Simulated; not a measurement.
## Relaxation: RbLaS₂

Launch command:

```bash
dft run input.yaml --threads 2 --pin off --max-ram 2560MiB --backend cpu --events-out ev --progress --plain --runs-dir out
```

input.yaml:

```yaml
crystal:
  lattice:
    - [4.367355, 0.0, 0.0]
    - [-2.183678, 3.782245, 0.0]
    - [-2.183678, 1.260745, 7.225058]
  atoms:
    - { symbol: Rb, position: [0.0, 0.0, 0.0] }
    - { symbol: La, position: [0.5, 0.5, 0.5] }
    - { symbol: S, position: [0.24472, 0.75528, 0.73416] }
    - { symbol: S, position: [0.75528, 0.24472, 0.26584] }
  symmetry: { tolerance: 0.0003 }
kpoints:
  mp_grid: { grid: [6, 6, 6], shift: [0, 0, 0] }
magnetization:
  spin_polarized: false
scf:
  occupations: { method: fermi_dirac }
  lower_state_search: "off"
hamiltonian:
  pseudopotentials: { kind: paw }
  xc: pbe
basis:
  ecutwfc: 420
  fft_grid_basis: typed
relax:
  max_steps: 80
  cell: { p_target: 0.0 }
output:
  forces: true
  stress: true
  eigenvalues: true
  bader: true
  populations: true
  elf: true
  write_potential: true
  volumetric_format: npy
  dos:
    e_range: [-12, 8]
    de: 0.05
    projected: { site_lists: { La: [La], Rb: [Rb], S: [S] } }
  write_density: true
checkpoint:
  read: saved_state
```

Origin of the cell: a known structure type with other elements, at an estimated volume, so it need not be a known compound.

The smearing width isn't typed, so it takes its default of 0.1 eV.

The saved state is a converged single point of the same cell.

Steps («new basis» is an SCF on plane waves selected anew at the same cell):

```tsv
step	ΔF (meV/atom)	max force component (eV/Å)	P (GPa)	volume (Å³)	SCF iterations	step was
1	0.0	1.561	-0.53	119.35	4	accepted
2	-91.5	0.278	1.30	118.59	6	accepted
3	-109.2	0.080	1.01	121.69	6	accepted
4	-111.7	0.009	-0.05	124.65	5	accepted
5	-111.7	0.002	0.00	124.60	5	accepted
6	-111.8	0.002	0.01	124.60	5	new basis
```

Step 1, with forces in eV/Å:

```xyz
4
Lattice="4.367 0.000 0.000 -2.184 3.782 0.000 -2.184 1.261 7.225" Properties=species:S:1:pos:R:3:forces:R:3 pbc="T T T" step=1
Rb    0.000    0.000    0.000    0.000    0.000    0.000
La    0.000    2.521    3.613    0.000    0.000    0.000
S    -2.184    3.782    5.304    0.000    0.000   -1.561
S     2.184    1.261    1.921    0.000    0.000    1.561
```

Step 2, with forces in eV/Å:

```xyz
4
Lattice="4.350 0.000 0.000 -2.175 3.768 0.000 -2.175 1.256 7.236" Properties=species:S:1:pos:R:3:forces:R:3 pbc="T T T" step=2
Rb    0.000    0.000    0.000    0.000    0.000    0.000
La    0.000    2.512    3.618    0.000    0.000    0.000
S    -2.175    3.768    5.117    0.000    0.000   -0.278
S     2.175    1.256    2.119    0.000    0.000    0.278
```

Step 3, with forces in eV/Å:

```xyz
4
Lattice="4.315 0.000 0.000 -2.158 3.737 0.000 -2.158 1.246 7.547" Properties=species:S:1:pos:R:3:forces:R:3 pbc="T T T" step=3
Rb    0.000    0.000    0.000    0.000    0.000    0.000
La    0.000    2.491    3.773    0.000    0.000    0.000
S    -2.158    3.737    5.268    0.000    0.000    0.080
S     2.158    1.246    2.279    0.000    0.000   -0.080
```

Step 6, with forces in eV/Å:

```xyz
4
Lattice="4.328 0.000 0.000 -2.164 3.748 0.000 -2.164 1.249 7.681" Properties=species:S:1:pos:R:3:forces:R:3 pbc="T T T" step=6
Rb    0.000    0.000    0.000    0.000    0.000    0.000
La    0.000    2.499    3.841    0.000    0.000    0.000
S    -2.164    3.748    5.357    0.000    0.000    0.002
S     2.164    1.249    2.324    0.000    0.000   -0.002
```

```
Free energy lowered by                                                                 : 111.8 meV/atom
Volume change                                                                          : 4.40 %
Final pressure                                                                         : 0.01 GPa
Relaxation steps listed                                                                : 6
Formation energy (elements under the same functional, gases as molecules, uncorrected) : -1.908 eV/atom
```

Caveats: no spin-orbit coupling, though heavy elements are present; the relaxation held the start's symmetry, so the end may be a saddle point.

It ran for 51 s on 2 threads of Arm Neoverse N1 (shared host), peak memory 0.45 GiB, from a saved density.
